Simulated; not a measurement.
## PaAs₂: reading a single point

```xyz
12
Lattice="8.0967 0.1679 -0.2270 0.0840 4.0593 -0.0843 -0.2324 -0.1726 8.0888" Properties=species:S:1:pos:R:3 pbc="T T T"
As    8.0592    2.0076    2.3732
As    3.8149    2.1692    2.7180
As    1.8842    0.1829    5.2620
As    5.8204    0.0769    5.4167
As    0.0726    0.0955    0.0149
As    4.0478    0.1199   -0.0731
As    2.0191    2.1759   -0.0070
As    5.9373    2.0072    7.8394
Pa    0.0538    1.9795    5.9626
Pa    3.8563    1.8275    5.7074
Pa    1.9284    0.0397    2.1424
Pa    6.3468    0.1120    2.0318
```

The numbers come from plane-wave PAW DFT: r2SCAN, no spin polarisation, 500 eV, 3×5×3 (shifted by 0.5, 0.5, 0 steps) k points, fermi-dirac occupations (width 0.1 eV). Nothing was relaxed.

- Forces: The largest is on Pa12: 4.49 eV/Å, components (-4.42, -0.78, 0.16). It makes 141° with the line to a nearest neighbour, As1 at 2.58 Å, pointing away from it.
- Contacts: As–Pa at 2.58 Å: least valence density 0.60 e/Å³ and ELF 0.48 there. As–As at 2.72 Å: least valence density 0.35 e/Å³ and ELF 0.50 there. These are pseudo-fields; inside the PAW spheres they differ from the all-electron ones.
- At the Fermi level: It is a metal, with about 7.2 states/eV a cell as the mean within 0.25 eV of the Fermi level, mostly Pa f (62 %), As p (19 %) and Pa d (16 %).
- Formation energy: -0.76 eV an atom against the elements' usual phases (free molecules for gases, crystals otherwise, with no correction for O₂ or N₂), so it is bound against them; other compounds may still compete. Relaxing would lower it.
- Stress: The pressure is 5.1 GPa (compression positive), so with the atoms held at these fractions the cell would first expand; the forces are large, so a full relaxation may end otherwise. The principal stresses -2.3, 8.2, 9.4 GPa differ, so its shape would change too.

Origin: a known structure type with other elements, at an estimated volume, so it need not be a known compound. Caveats: many states at the Fermi level without spin polarisation, so a magnetic state may lie lower; the k mesh is coarse if the cell is a metal; atoms or cell far from equilibrium.

Cost: the run behind this (12 atoms in its input) took 6.6 min of wall time on one thread (processor not recorded). The program was a development build.
